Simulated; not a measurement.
## A sheet of SiC under strain

A free-standing layer, 2 atoms in a cell of 3.091 × 3.091 Å at 120° (honeycomb type), 0.00 Å between its outer nuclei, built from a prototype, its stability not tested in these runs. The program: PBE+D3(BJ), PAW, 420 eV, 9×9×1 mesh. It is strained by x per cent equally along both axes, atoms relaxed; y is the tensile stress along x per length. Symmetry keeps the layer flat. The small cell can't ripple, as a free sheet would under compression.

```tsv
x (%)	y (N/m)
-4.0	-11.56
-2.0	?
0.0	0.00
2.0	4.06
4.0	7.19
7.0	10.95
```

Fit y = c1 x + c2 x² to the other rows, give the stiffness, and predict the missing row.

Least squares on the rows shown. y = 2.373 x − 0.1196 x². The stiffness C11 + C12 is 100 c1 = 237 N/m. With a term in x³ added, the coefficient of x becomes 2.265, 5 % less, which shows how far this figure hangs on the form. At x = -2.0 the fit asked for gives -5.22 N/m. The run gave -5.18 N/m, so the fit is 0.04 N/m too low, within the rms miss on the fitted rows (0.25 N/m).

Wall times with 2 atoms in the input, where recorded: PBE+D3(BJ) relaxation (5 runs), 7.3 to 8 s each; PBE+D3(BJ) cell relaxation, 9.1 s. They ran on one thread (processor not recorded). Each time covers all that its run computed. The program was a development build.
